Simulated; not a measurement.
A crystal relaxed with r2SCAN has space group P-4m2 (No. 115) and a = 3.240 Å, c = 4.496 Å.

```json
{"atom": "Mg", "site": "1a", "x": "0.0000", "y": "0.0000", "z": "0.0000"}
{"atom": "O", "site": "2g", "x": "0.0000", "y": "0.5000", "z": "0.2470"}
{"atom": "Xx", "site": "1c", "x": "0.5000", "y": "0.5000", "z": "0.5000"}
```

With r2SCAN the gap is 2.52 eV and direct, at Γ. The HSE06 gap is direct at Γ: 3.70 eV. PBE gives a direct gap of 2.00 eV at Γ. Meshes: r2SCAN 8×8×6, HSE06 6×6×4, PBE 8×8×6. r2SCAN's ε∞ is 3.5 along x and y, 3.4 along z.

**Question.** Which element is Xx?
A. Cd
B. Hg
C. Zn

**Answer.** C. Xx is Zn: MgZnO2 as one 4-atom ordering (P-4m2) on the zincblende lattice. Around Mg lie 4 O at 1.96 Å; around O lie 2 Mg at 1.96 Å and 2 Zn at 1.98 Å; around Zn lie 4 O at 1.98 Å.

Spin-unpolarised throughout. Whether this structure exists isn't addressed.

The meshes of the hybrids are coarse, so their gaps aren't converged to the digits shown.

Cost: 7 timed runs behind this (inputs of 4 atoms) needed 6.6 s to 2.1 min of wall time each (median 65 s), on 2 threads of Intel Xeon Platinum 8259CL (Skylake/Cascade Lake). The hosts were shared, and the program was a development build.
